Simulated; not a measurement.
Run, CrFeO2

Input file of the program:

```yaml
crystal:
  lattice:
    - [5.9743593, 0.0, 0.0]
    - [0.0, 1.56901115, -2.59809436]
    - [-4.43245286, -5.87111174, 0.0]
  atoms:
    - { symbol: Cr, position: [0.0, 0.0, 0.0] }
    - { symbol: Cr, position: [0.5, 0.0, 0.5] }
    - { symbol: Fe, position: [0.0, 0.5, 0.5] }
    - { symbol: Fe, position: [0.5, 0.5, 0.0] }
    - { symbol: O, position: [0.2222, 0.8889, 0.8889] }
    - { symbol: O, position: [0.7222, 0.8889, 0.3889] }
    - { symbol: O, position: [0.2778, 0.1111, 0.6111] }
    - { symbol: O, position: [0.7778, 0.1111, 0.1111] }
  symmetry: { detect: false, time_reversal: true }
kpoints:
  mp_grid: { grid: [4, 8, 4], shift: [0, 0, 0] }
  band_path:
    path:
      - [0.0, 0.0, 0.0]
      - [0.5, 0.0, -0.5]
      - [0.18235415, -0.31764715, -0.81764388]
      - [-0.18235478, -0.31764729, -0.54706136]
      - [3.6e-07, -0.50000097, 2.1e-07]
      - [0.0, 0.0, 0.0]
      - [-0.34117751, -0.34117891, -0.34117539]
      - [-3.2e-07, -0.31764722, -0.68235262]
      - [-8.0e-07, -1.51e-06, -0.99999755]
      - [0.0, 0.0, 0.0]
    npoints: 7
magnetization:
  spin_polarized: true
scf:
  occupations: { method: fermi_dirac, width: 0.1488 }
  lower_state_search: "off"
  max_iter: 200
hamiltonian:
  pseudopotentials: { kind: paw }
  xc: pbe
  hubbard:
    projectors: all-electron-ortho-atomic
    sites: [{ species: Fe, l: d, u_eff: 5.23 }]
basis:
  ecutwfc: 420
  fft_grid_basis: typed
output:
  forces: true
  stress: true
  eigenvalues: true
  bader: true
  populations: true
  elf: true
  write_potential: true
  volumetric_format: npy
  dos:
    e_range: [-12, 8]
    de: 0.05
    projected: { site_lists: { Cr: [Cr], Fe: [Fe], O: [O] } }
  write_density: true
checkpoint:
  read: saved_state
```

Launched with:

```sh
dft run input.yaml --threads 1 --pin off --max-ram 2560MiB --backend cpu --events-out ev --progress --plain --runs-dir out
```

The saved state is an earlier solution for the same cell, perhaps on another mesh. Magnetic state (reached from a saved solution, and it need not be the lowest): Cr1 up, Cr2 down, Fe3 up, Fe4 up.

Parts of the output:

```
Cr: projections on atomic orbitals take those of the free atom [Ne] 3s2 3p6 3d5 4s1, of charge +0.00 (hamiltonian.pseudopotentials.projection_atoms); the dataset's partial waves leave at most 7.0e-7 of an orbital's norm unspanned inside its sphere
Fe: projections on atomic orbitals take those of the free atom [Ne] 3s2 3p6 3d6 4s2, of charge +0.00 (hamiltonian.pseudopotentials.projection_atoms); the dataset's partial waves leave at most 1.1e-6 of an orbital's norm unspanned inside its sphere
O: projections on atomic orbitals take those of the free atom [He] 2s2 2p4, of charge +0.00 (hamiltonian.pseudopotentials.projection_atoms); the dataset's partial waves leave at most 1.9e-8 of an orbital's norm unspanned inside its sphere
band count auto-derived: 58 (N_el = 84.0; filled up to band 42; 51 by the electrons, moments and atoms)
Pseudopotentials: kind: paw
Pseudopotential: Cr, paw, valence charge 14, recommended cutoff 420 eV (normal), Cr.paw
Pseudopotential: Fe, paw, valence charge 16, recommended cutoff 420 eV (normal), Fe.paw
Pseudopotential: O, paw, valence charge 6, recommended cutoff 420 eV (normal), O.paw
Functional definition: PBE
  exchange = pbe_x(kappa = kappa, mu = beta*pi^2/3)
  correlation = pbe_c(beta = beta)
Crystal: 8 atoms, lattice volume = 91.131 Å³
Basis set: ecut = 420 eV, 1757 PW (Γ), exchange–correlation on 80×48×100 points (8 copies of the dense FFT grid, shifted against one another)
Bands: 58, of which v1, the nominal top of the filled ones, is band 42 counted from 1 (41 counted from 0)
Symmetry: 1 space group operations
k-points: 68 of 128 (time reversal used)
Initial density: read from a saved state, or passed on in memory by an earlier SCF of this step, an earlier step, the calling program or the single point that the run made first
Functional: x = pbe(κ = 0.804, μ = 0.2195), c = pbe(β = 0.0667)
SCF iter   1: F=—  Δρ=1.87e-2  dr2=1.70e-2  dr2_m=1.33e-1  M=8.279 μB ∫|m|=15.171 μB
SCF iter   2: F=—  Δρ=1.32e-2  dr2=7.71e-3  dr2_m=6.59e-2  M=8.297 μB ∫|m|=15.181 μB
SCF iter   3: F=—  Δρ=3.27e-3  dr2=2.58e-2  dr2_m=2.33e-3  M=8.234 μB ∫|m|=15.190 μB
SCF iter   4: F=—  Δρ=1.19e-3  dr2=4.08e-3  dr2_m=2.78e-4  M=8.301 μB ∫|m|=15.186 μB
SCF iter   5: F=—  Δρ=4.21e-4  dr2=5.02e-4  dr2_m=3.11e-5  M=8.287 μB ∫|m|=15.187 μB
SCF iter   6: F=—  Δρ=3.52e-4  dr2=4.18e-4  dr2_m=2.77e-5  M=8.284 μB ∫|m|=15.192 μB
SCF iter   7: F=—  Δρ=1.08e-4  dr2=6.09e-5  dr2_m=3.35e-6  M=8.282 μB ∫|m|=15.192 μB
SCF iter   8: F=—  Δρ=8.85e-5  dr2=1.21e-5  dr2_m=1.59e-6  M=8.281 μB ∫|m|=15.193 μB
SCF iter   9: F=—  Δρ=3.95e-5  dr2=3.32e-6  dr2_m=1.96e-7  M=8.282 μB ∫|m|=15.193 μB
SCF iter  10: F=—  Δρ=3.37e-5  dr2=1.47e-6  dr2_m=2.00e-7  M=8.282 μB ∫|m|=15.193 μB
SCF iter  11: F=—  Δρ=3.36e-5  dr2=1.37e-6  dr2_m=1.42e-7  M=8.281 μB ∫|m|=15.193 μB
SCF iter  12: F=—  Δρ=2.17e-5  dr2=5.14e-7  dr2_m=8.97e-8  M=8.281 μB ∫|m|=15.193 μB
SCF iter  13: F=—  Δρ=2.17e-5  dr2=4.39e-7  dr2_m=8.24e-8  M=8.281 μB ∫|m|=15.193 μB
SCF iter  14: F=—  Δρ=1.95e-5  dr2=5.20e-7  dr2_m=8.71e-8  M=8.281 μB ∫|m|=15.193 μB
SCF iter  15: F=—  Δρ=2.38e-5  dr2=1.12e-6  dr2_m=1.53e-7  M=8.281 μB ∫|m|=15.193 μB
SCF iter  16: F=—  Δρ=1.72e-5  dr2=1.82e-7  dr2_m=5.70e-8  M=8.281 μB ∫|m|=15.193 μB
SCF iter  17: F=—  Δρ=1.41e-5  dr2=1.70e-7  dr2_m=4.09e-8  M=8.280 μB ∫|m|=15.193 μB
SCF iter  18: F=—  Δρ=1.10e-5  dr2=5.03e-8  dr2_m=2.38e-8  M=8.280 μB ∫|m|=15.192 μB
SCF iter  19: F=—  Δρ=1.25e-5  dr2=2.47e-7  dr2_m=3.00e-8  M=8.279 μB ∫|m|=15.192 μB
SCF iter  20: F=—  Δρ=2.21e-5  dr2=9.25e-7  dr2_m=8.93e-8  M=8.279 μB ∫|m|=15.192 μB  recentre
SCF iter  21: F=-17979.7125 eV  Δρ=4.28e-6  dr2=1.18e-8  dr2_m=3.51e-9  M=8.279 μB ∫|m|=15.192 μB
Magnetization: 8.2790 μB (46.1395 up, 37.8605 down)
Absolute magnetization: 15.1944 μB (∫|ρ↑−ρ↓|, with the PAW one-centre terms)
Spin contamination: 3.4381 ħ² per cell (⟨S²⟩ above its minimum at these occupations)
Per-site moments (μB) at R_I (Å): [(2.5025, 0.7853), (-2.5384, 0.7853), (3.8772, 0.8226), (3.2294, 0.8226), (0.0380, 0.7853), (0.1860, 0.7853), (0.1860, 0.7853), (0.0380, 0.7853)]
Free energy (F): -17979.7125 eV
Harris-Foulkes:  -17979.7125 eV  (|F-HF|=2.78e-9)
Internal energy: -17979.4393 eV  (E = F + TS)
E sigma→0 (E₀):  -17979.5759 eV
Entropy (-TS):   -0.2732 eV (-34.145 meV/atom)
Fermi energy:    12.0220 eV
--- Per-component energies (eV) ---
  E_band       = -1134.1460
  E_kinetic    = 2062.4822
  E_local      = -10040.5277  (includes V_loc(G=0)·N_el)
  E_nonlocal   = 816.6665
  E_hartree    = 4153.4301
  E_xc         = -800.4894
  E_vxc        = -1023.4292  (∫ρ·V_xc dr)
  E_hubbard    = 3.0639  (on-site DFT+U / exact-exchange correction)
  E_vhub       = -25.2742  (the Hubbard potential's part of the band-sum identity)
  E_paw        = -5766.0230  (= ΣΔE_a)
  E_vpaw       = -1230.9326  (= ΣTr[D̂ρ^β])
  E_aug_tail   = 0.0125  (compensation charges beyond the density's cutoff)
  E_ewald      = -8408.0543
  E_smearing   = -0.2732  (= −TS)
--- Forces (eV/Å), atoms counted from 1 ---
  atom   1  Cr     0.0000     0.0000     0.0000
  atom   2  Cr     0.0000     0.0000     0.0000
  atom   3  Fe     0.0000     0.0000     0.0000
  atom   4  Fe     0.0000     0.0000     0.0000
  atom   5  O     -2.4120    -0.1415    -0.0853
  atom   6  O     -1.6904    -0.9999    -0.6038
  atom   7  O      1.6904     0.9999     0.6038
  atom   8  O      2.4120     0.1415     0.0853
--- Stress (GPa, compression-positive) ---
       10.0883      -0.6657      -0.4021
       -0.6657      15.2655      -0.9429
       -0.4022      -0.9429      16.2571
  P = ⅓ Tr σ = 13.8703 GPa (138.703 kbar)
--- Löwdin populations: 8 sites ---
  site symbol       q [e]    m [muB]
     0     Cr     13.4184     3.4750
     1     Cr     13.4742    -3.5532
     2     Fe     14.3765     4.0706
     3     Fe     14.7171     3.4963
     4      O      6.8814     0.0958
     5      O      6.9185     0.2774
     6      O      6.9185     0.2774
     7      O      6.8814     0.0958
  spilling = 0.0049 (of n_electrons = 84.0000)
```

Origin: a known structure type with other elements, at an estimated volume, so it need not be a known compound. Caveats: the k mesh is coarse if the cell is a metal; atoms or cell far from equilibrium.

Cost: 2.8 min on 1 thread of Intel(R) Xeon(R) 6975P-C (Granite Rapids), on a shared host, peak memory 1.1 GiB (start from a saved density).
